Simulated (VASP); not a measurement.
Set up this calculation in VASP 6.6.1, as the native input.

```
Task                   : relaxation of cell and atoms
Functional             : PBE
Potentials or basis    : VASP PAW PBE potentials, release 64 (Cu, O)
Cutoff                 : 600 eV
k mesh                 : 16 × 16 × 16
Occupations            : gaussian, width 0.1 eV
Spin                   : no spin polarisation
Dipole correction      : no
Further INCAR settings : ALGO = Fast; EDIFF = 1e-06; IBRION = 2; EDIFFG = -0.01; NSW = 100; ISIF = 3
```

The structure of Cu2O lies in POSCAR:

```
Cu2O
1.0
    0.0000000000      2.5820637863      2.5820637863
    2.5820637863      0.0000000000      2.5820637863
    2.5820637863      2.5820637863      0.0000000000
Cu O
2 1
Direct
    0.2500000000      0.2500000000      0.2500000000
    0.7500000000      0.7500000000      0.7500000000
    0.0000000000      0.0000000000      0.0000000000
```

The cell was built by a generator and needn't be a form met in nature.

The cell isn't the ideal one: species swapped into the TiF2 type (Fm-3m, No. 225).

One way to write it, as run:

INCAR

```
SYSTEM = Cu2O
PREC = Accurate
ENCUT = 600
EDIFF = 1E-6
ISMEAR = 0
SIGMA = 0.1
LREAL = .False.
LASPH = .True.
NELM = 60
ALGO = Fast
ISIF = 3
LWAVE = .False.
LCHARG = .False.
GGA = PE
IBRION = 2
NSW = 100
EDIFFG = -0.01
```

KPOINTS

```
Automatic mesh
0
Gamma
  16 16 16
  0 0 0
```

Potentials or basis: VASP PAW PBE potentials, release 64 (Cu, O).

Command:

```bash
$ cat potpaw_PBE.64/Cu/POTCAR potpaw_PBE.64/O/POTCAR > POTCAR
$ mpirun -np 1 vasp_std > vasp.out
```

Results of the run:

```
Relaxed volume                         : 11.53 Å³/atom
Relaxed cell                           : a = 3.658 Å, b = 3.658 Å, c = 3.658 Å, α = 60.00°, β = 60.00°, γ = 60.00°
Space group after relaxing (to 0.05 Å) : Fm-3m (No. 225)
Energy gained by relaxing              : 0.1 meV/atom
Ionic steps                            : 2
Pressure after relaxing                : -0.1 GPa
Band gap on the k mesh                 : none (metal or under the smearing width)
```

Caveat: the run has no spin polarisation; semilocal functionals often make such compounds metallic where correlation or magnetic order opens a gap, which also shifts bond lengths.

Run time: 2.6 min on 1 thread of Intel(R) Xeon(R) Platinum 8488C (Sapphire Rapids), on a shared host, peak memory 0.24 GiB.
